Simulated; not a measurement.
# Zn started on an Al site and Zn started on an Al site, 3.11 Å apart on the ideal sites in wurtzite AlN, 96 atoms, charge 0

All numbers come from an electronic-structure code (PAW, plane waves, no spin–orbit coupling) at the single k point (¼, ¼, ¼) without its symmetry partners. The atoms were relaxed with PBEsol in a fixed cell; other functionals are single points on those atoms unless said otherwise. The valence top and gap of the host come from its small cell on a dense mesh, with the band extrema sought between the mesh points, lined up by the mean potential, PBEsol gap 4.09 eV, r²SCAN gap 4.82 eV.

Relaxed structure:

```xyz
96
Lattice="9.3414 0.0000 0.0000 0.0000 10.7866 0.0000 0.0000 0.0000 9.9671" Properties=species:S:1:pos:R:3 pbc="T T T"
Al    1.5536    0.9030    2.4639
Al    1.5445    0.8931    7.4656
Al    9.3362    3.5975    2.4778
Al    9.3380    3.5952    7.4618
Al    4.6721    0.8931    2.4738
Al    4.6840    0.8913    7.4659
Al    3.1061    3.5965    2.4372
Al    3.0995    3.6051    7.4700
Al    1.5500    6.2958    2.4740
Al    1.5523    6.2999    7.4608
Al    9.3398    8.9911    2.4779
Al    9.3390    8.9874    7.4606
Al    7.7858    0.9000    2.4827
Al    7.7886    0.8945    7.4612
Al    6.2269    3.5937    2.4744
Al    6.2385    3.5871    7.4693
Al    4.6627    6.2910    2.4599
Al    4.6678    6.3073    7.4681
Al    3.1114    8.9880    2.4767
Al    3.1125    8.9935    7.4573
Al    7.7808    6.2925    2.4776
Al    7.7815    6.2902    7.4617
Al    6.2268    8.9863    2.4806
Al    6.2303    8.9877    7.4593
Al    9.3400    1.8104    4.9721
Al    9.3365    1.8013    9.9519
Al    3.1139    1.7902    9.9345
Al    1.5234    4.5200    4.9790
Al    1.5434    4.5036    9.9456
Al    9.3296    7.1952    4.9692
Al    9.3366    7.1936    9.9530
Al    6.2452    1.7861    4.9755
Al    6.2334    1.7924    9.9530
Al    4.6757    4.4984    9.9346
Al    3.0981    7.1969    4.9695
Al    3.1063    7.1963    9.9504
Al    1.5557    9.8879    4.9704
Al    1.5543    9.8835    9.9511
Al    7.7854    4.4934    4.9710
Al    7.7866    4.4969    9.9540
Al    6.2330    7.1821    4.9735
Al    6.2306    7.1946    9.9523
Al    4.6816    9.8745    4.9673
Al    4.6719    9.8803    9.9521
Al    7.7896    9.8851    4.9686
Al    7.7848    9.8878    9.9554
N     9.3362    1.8049    1.8812
N     9.3406    1.8006    6.8750
N     3.1157    1.7925    1.8737
N     3.1157    1.7974    6.9900
N     1.5434    4.5034    1.8727
N     1.5499    4.5020    6.8775
N     9.3352    7.1943    1.8868
N     9.3355    7.1918    6.8718
N     6.2299    1.7949    1.8836
N     6.2351    1.7935    6.8800
N     4.6726    4.4940    1.8739
N     4.6751    4.4954    6.9938
N     3.1027    7.1931    1.8810
N     3.1090    7.1949    6.8720
N     1.5551    9.8850    1.8835
N     1.5528    9.8871    6.8724
N     7.7851    4.4994    1.8844
N     7.7854    4.4946    6.8752
N     6.2282    7.1914    1.8840
N     6.2273    7.1901    6.8746
N     4.6688    9.8784    1.8839
N     4.6733    9.8838    6.8731
N     7.7829    9.8887    1.8902
N     7.7857    9.8860    6.8720
N     1.4873    0.8711    4.3481
N     1.5472    0.8939    9.3710
N     9.3404    3.6030    4.3796
N     9.3382    3.5964    9.3597
N     4.7581    0.8494    4.3564
N     4.6792    0.8920    9.3730
N     3.0341    3.6512    4.3286
N     3.1057    3.6005    9.3841
N     1.5426    6.3074    4.3776
N     1.5514    6.2986    9.3598
N     9.3413    8.9831    4.3796
N     9.3386    8.9879    9.3628
N     7.8032    0.8904    4.3826
N     7.7874    0.8953    9.3623
N     6.3087    3.5471    4.3579
N     6.2363    3.5896    9.3759
N     4.6576    6.3722    4.3454
N     4.6682    6.3052    9.3734
N     3.1104    8.9961    4.3798
N     3.1116    8.9915    9.3592
N     7.7829    6.2875    4.3809
N     7.7831    6.2921    9.3628
N     6.2396    8.9756    4.3822
N     6.2305    8.9890    9.3618
Zn    3.1418    1.7910    4.9802
Zn    4.6828    4.4765    4.9850
```

Chemical potentials μ are those of reference phases of the elements at zero temperature by the same functional (the usual solids, diamond for C, grey Sn, and the molecules H2, N2, O2, F2, Cl2, Br2 and S8).

```csv
functional,E(defect) − E(host) − Σ nμ + q·E_VBM (eV),monopole (eV),alignment (eV),formation energy at E_F = VBM (eV),moment (μB),"wall time, shared host"
PBEsol,9.09,0.00,0.00,9.09,2.0,15 s on NVIDIA H100 (relaxation)
r²SCAN,9.63,0.00,0.00,9.63,2.0,16 s on NVIDIA H100
```

r²SCAN one-electron levels near the gap (the ten most localised at most), from the host's valence top:

```tsv
level (eV)	spin	filling	atoms sharing it	element of the atom with most weight
-0.23	down	1.00	31.6	spread
-0.22	up	1.00	23.7	N
-0.16	down	1.00	22.1	N
-0.14	up	1.00	27.8	N
-0.05	up	1.00	28.6	N
0.03	up	1.00	19.4	N
0.07	down	1.00	14.6	N
0.14	down	1.00	17.2	N
0.29	down	0.00	17.2	N
0.58	down	0.00	7.2	N
```

The charge may sit partly in a band of the host, at the cell's one k point and not at the band edge; then the formation energy is too high and the charge correction doesn't apply as it stands.

PBEsol tends to spread a hole over several anions where a hybrid would trap it on one, and single points on PBEsol atoms lack that distortion.

All elements are taken at their own reference at once; growth conditions shift these energies, within the limits that competing phases set.

One k point and a cell of this size can leave errors of several tenths of an eV in such numbers.
